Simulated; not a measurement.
Method: DFT PBE, scalar-relativistic, plane waves, PAW. Several structures of Mg7Se from a search were relaxed, and the powder pattern of one of them was computed from 10° to 70° in 2θ (λ = 1.5406 Å).

Cu Kα1 powder pattern (kinematic, no thermal factors).
| 2θ (°) | relative intensity |
| --- | --- |
| 17.17 | 25 |
| 19.85 | 13 |
| 28.21 | 11 |
| 33.22 | 15 |
| 34.74 | 100 |
| 40.33 | 49 |
| 44.13 | 6 |
| 45.34 | 6 |
| 49.94 | 5 |
| 53.20 | 5 |
| 58.35 | 32 |
| 61.30 | 5 |
| 62.27 | 3 |
| 66.05 | 2 |
| 68.82 | 2 |
| 69.73 | 36 |

Question: Which structure gives it?
A.

```cif
data_structure
_symmetry_space_group_name_H-M 'I4/mmm'
_symmetry_Int_Tables_number 139
_cell_length_a 7.6736
_cell_length_b 7.6736
_cell_length_c 6.1910
_cell_angle_alpha 90.000
_cell_angle_beta 90.000
_cell_angle_gamma 90.000
_cell_volume 364.56
loop_
_atom_site_label
_atom_site_type_symbol
_atom_site_symmetry_multiplicity
_atom_site_Wyckoff_symbol
_atom_site_fract_x
_atom_site_fract_y
_atom_site_fract_z
_atom_site_occupancy
Mg1 Mg 8 f 0.25000 0.75000 0.75000 1
Mg2 Mg 4 c 0.00000 0.50000 0.00000 1
Mg3 Mg 2 b 0.00000 0.00000 0.50000 1
Se1 Se 2 a 0.00000 0.00000 0.00000 1
```

B.

```cif
data_structure
_symmetry_space_group_name_H-M 'P-3m1'
_symmetry_Int_Tables_number 164
_cell_length_a 3.5038
_cell_length_b 3.5038
_cell_length_c 18.2201
_cell_angle_alpha 90.000
_cell_angle_beta 90.000
_cell_angle_gamma 120.000
_cell_volume 193.72
loop_
_atom_site_label
_atom_site_type_symbol
_atom_site_symmetry_multiplicity
_atom_site_Wyckoff_symbol
_atom_site_fract_x
_atom_site_fract_y
_atom_site_fract_z
_atom_site_occupancy
Mg1 Mg 2 d 0.33333 0.66667 0.36372 1
Mg2 Mg 1 b 0.00000 0.00000 0.50000 1
Mg3 Mg 2 d 0.66667 0.33333 0.90626 1
Mg4 Mg 2 c 0.00000 0.00000 0.77107 1
Se1 Se 1 a 0.00000 0.00000 0.00000 1
```

C.

```cif
data_structure
_symmetry_space_group_name_H-M 'Fm-3m'
_symmetry_Int_Tables_number 225
_cell_length_a 8.9388
_cell_length_b 8.9388
_cell_length_c 8.9388
_cell_angle_alpha 90.000
_cell_angle_beta 90.000
_cell_angle_gamma 90.000
_cell_volume 714.22
loop_
_atom_site_label
_atom_site_type_symbol
_atom_site_symmetry_multiplicity
_atom_site_Wyckoff_symbol
_atom_site_fract_x
_atom_site_fract_y
_atom_site_fract_z
_atom_site_occupancy
Mg1 Mg 24 d 0.25000 0.25000 0.00000 1
Mg2 Mg 4 b 0.50000 0.00000 0.00000 1
Se1 Se 4 a 0.00000 0.00000 0.00000 1
```

D.

```cif
data_structure
_symmetry_space_group_name_H-M 'P-6m2'
_symmetry_Int_Tables_number 187
_cell_length_a 6.2460
_cell_length_b 6.2460
_cell_length_c 5.3012
_cell_angle_alpha 90.000
_cell_angle_beta 90.000
_cell_angle_gamma 120.000
_cell_volume 179.10
loop_
_atom_site_label
_atom_site_type_symbol
_atom_site_symmetry_multiplicity
_atom_site_Wyckoff_symbol
_atom_site_fract_x
_atom_site_fract_y
_atom_site_fract_z
_atom_site_occupancy
Mg1 Mg 3 j 0.50139 0.00278 0.00000 1
Mg2 Mg 3 k 0.66628 0.83314 0.50000 1
Mg3 Mg 1 f 0.66667 0.33333 0.50000 1
Se1 Se 1 a 0.00000 0.00000 0.00000 1
```

Answer: C. Its strongest line, at 2θ = 34.74°, has d = λ/(2 sin θ) = 2.580 Å and is the (2 2 2) reflection of the conventional Fm-3m cell with a = 8.939 Å. The others have their strongest lines at 35.5° (P-3m1); 37.3° (I4/mmm); 37.3° (P-6m2). In energy it is the lowest of those shown.

These are computed cells and needn't be stable.

Cost: 4 of the runs behind this (PBE cell relaxation; inputs of 8 atoms) needed 11 to 57 s of wall time each, on one thread of Intel Xeon 6975P-C (Granite Rapids). Launch command: `dft run input.yaml --threads 1 --pin off --max-ram 2560MiB --backend cpu --events-out ev --progress --plain --runs-dir out`. The hosts were shared, so the times are rough. The program was a development build.
